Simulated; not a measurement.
Here is a calculation.

File input.yaml:

```yaml
crystal:
  lattice:
    - [4.68694, 0.0468694, 0.0]
    - [0.0468694, 4.68694, 0.0]
    - [0.0, 0.0, 4.17283]
  atoms:
    - { symbol: Mg, position: [0.5, 0.5, 0.5] }
    - { symbol: Te, position: [0.0, 0.5, 0.0] }
    - { symbol: Te, position: [0.5, 0.0, 0.0] }
hamiltonian:
  xc: pbe
  pseudopotentials: { kind: paw }
kpoints:
  mp_grid: { grid: [6, 6, 7] }
scf:
  occupations: { method: fermi_dirac, width: 0.05 }
output:
  forces: true
  stress: true
  eigenvalues: true
```

Potentials or basis: built-in PAW.

Run with:

```bash
$ dft run input.yaml --threads 2 --pin off --max-ram 5632MiB --backend cpu --events-out ev --progress --plain --runs-dir out
```

Predict the pressure.

0.0 GPa.

What does it give for the band gap on the k mesh?

None (metal or under the smearing width).

Stress tensor (GPa, compression positive):
```
 0.07  0.12  0.00
 0.12  0.07  0.00
 0.00  0.00 -0.09
```

The run has no spin-orbit coupling, so splittings on Te are missing.

The PBE single point behind this (3 atoms in its input) needed 2.8 s of wall time on 2 threads of Arm Neoverse V2, with a peak memory of 0.39 GiB. The host was shared, so the time is rough. The program was a development build.
